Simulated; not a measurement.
# Two states of CaNiGeH

```yaml
crystal:
  lattice:
    - [4.10291, 0.06511, -0.08301]
    - [0.06511, 4.10043, 0.03213]
    - [-0.16100, 0.06231, 7.87543]
  atoms:
    - { symbol: Ca, position: [0.26147, 0.24914, 0.14906] }
    - { symbol: Ni, position: [0.74759, 0.75416, 0.85016] }
    - { symbol: Ca, position: [0.75209, 0.23779, 0.49445] }
    - { symbol: Ni, position: [0.24725, 0.75516, 0.49339] }
    - { symbol: Ge, position: [0.23768, 0.24574, 0.65919] }
    - { symbol: Ge, position: [0.74292, 0.74438, 0.34005] }
    - { symbol: H, position: [0.75040, 0.25558, 0.99983] }
    - { symbol: H, position: [0.23346, 0.75088, 0.99991] }
```

Single point with r2SCAN. Cutoff 500 eV, PAW datasets, 5×5×3 (shifted by 0.5, 0, 0.5 steps) k mesh, fermi-dirac filling (width 0.0118 eV). The cell carries a charge of -1 e on a uniform background.

State A: Ni2 up (collinear spin). State B: no moments (no spin polarisation).

**Question.** Which state is lower, and how do they differ?

**Answer.** State A is lower by 16.9 meV an atom at zero smearing.

```
state  free energy (meV/atom)  largest moment in a small sphere (μB)  net moment (μB/cell)  gap on mesh (eV)  pressure (GPa)  largest force (eV/Å)
    A                     0.0                                   1.03                  1.01             metal             n/a                  3.56
    B                    16.9                                   0.00                  0.00             metal             n/a                  3.82
```

Origin: a cell with a point defect, so it need not be a known compound. Caveats: the k mesh is coarse if the cell is a metal; atoms or cell far from equilibrium; charged cell with a uniform background.

Of two timed runs behind this (inputs of 8 atoms), the shorter took 1.9 min of wall time and the longer 6.4 min, on one thread (processor not recorded). The program was a development build.
